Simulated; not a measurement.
Density of states of Li3Bi

```cif
data_structure
_symmetry_space_group_name_H-M 'P 1'
_symmetry_Int_Tables_number 1
_cell_length_a 4.7570
_cell_length_b 4.7570
_cell_length_c 4.7570
_cell_angle_alpha 60.000
_cell_angle_beta 60.000
_cell_angle_gamma 60.000
_cell_volume 76.12
loop_
_atom_site_label
_atom_site_type_symbol
_atom_site_fract_x
_atom_site_fract_y
_atom_site_fract_z
_atom_site_occupancy
Bi1 Bi 0.00000 0.00000 0.00000 1
Li1 Li 0.50000 0.50000 0.50000 1
Li2 Li 0.25000 0.25000 0.25000 1
Li3 Li 0.75000 0.75000 0.75000 1
```

The runs use the primitive cell with vectors (0.000, 3.364, 3.364), (3.364, 0.000, 3.364), (3.364, 3.364, 0.000) Å, to which the k mesh refers.

The structure comes from a relaxation in the same program, started in the D03 type, and has space group Fm-3m. Whether it is a known phase or the ground state wasn't checked.

No spin–orbit coupling, which matters for the heavy atoms here.

Level of theory: DFT, PBE, all-electron LAPW, scalar-relativistic.

Settings: a Γ-centred 11×11×11 k mesh, Fermi–Dirac smearing of 0.08 eV, basis error target 1 meV/atom, no spin polarisation.

States per eV and cell, averaged over 0.6 eV, from -10.5 to 2.5 eV, with energies (bin centres) from the valence-band top; empty bins are left out. The partial columns, the largest 3 alone, are projections on Löwdin-orthogonalised atomic shells (those that the program's projection atoms carry: the occupied ones and, for some elements, an empty d or f shell; other empty shells have no column), summed over atoms of an element. Weights on diffuse s and p shells depend on that basis and aren't pure angular character.

```json
{"E (eV)": "-10.3", "total": "3.27", "Bi 6p": "0.00", "Li 2s": "0.54", "Bi 6s": "2.71"}
{"E (eV)": "-9.7", "total": "0.06", "Bi 6p": "0.00", "Li 2s": "0.00", "Bi 6s": "0.06"}
{"E (eV)": "-3.7", "total": "0.50", "Bi 6p": "0.31", "Li 2s": "0.18", "Bi 6s": "0.00"}
{"E (eV)": "-3.1", "total": "2.20", "Bi 6p": "1.45", "Li 2s": "0.64", "Bi 6s": "0.06"}
{"E (eV)": "-2.5", "total": "1.53", "Bi 6p": "1.12", "Li 2s": "0.32", "Bi 6s": "0.04"}
{"E (eV)": "-1.9", "total": "2.23", "Bi 6p": "1.80", "Li 2s": "0.27", "Bi 6s": "0.03"}
{"E (eV)": "-1.3", "total": "1.87", "Bi 6p": "1.58", "Li 2s": "0.14", "Bi 6s": "0.02"}
{"E (eV)": "-0.7", "total": "1.33", "Bi 6p": "1.18", "Li 2s": "0.05", "Bi 6s": "0.01"}
{"E (eV)": "-0.1", "total": "0.35", "Bi 6p": "0.32", "Li 2s": "0.01", "Bi 6s": "0.00"}
{"E (eV)": "0.5", "total": "0.08", "Bi 6p": "0.00", "Li 2s": "0.07", "Bi 6s": "0.00"}
{"E (eV)": "1.1", "total": "0.48", "Bi 6p": "0.03", "Li 2s": "0.35", "Bi 6s": "0.02"}
{"E (eV)": "1.7", "total": "2.16", "Bi 6p": "0.14", "Li 2s": "1.19", "Bi 6s": "0.17"}
{"E (eV)": "2.3", "total": "1.03", "Bi 6p": "0.08", "Li 2s": "0.33", "Bi 6s": "0.06"}
```

Problem. Which of the resolved shells contributes most in the top eV of the valence band?

Solution. Bi 6p, with 90 % of all states there; Li 2s follows with 3 %.

Cost: the run behind this (4 atoms in its input) took 16 s of wall time on one thread (processor not recorded). The program was a development build.
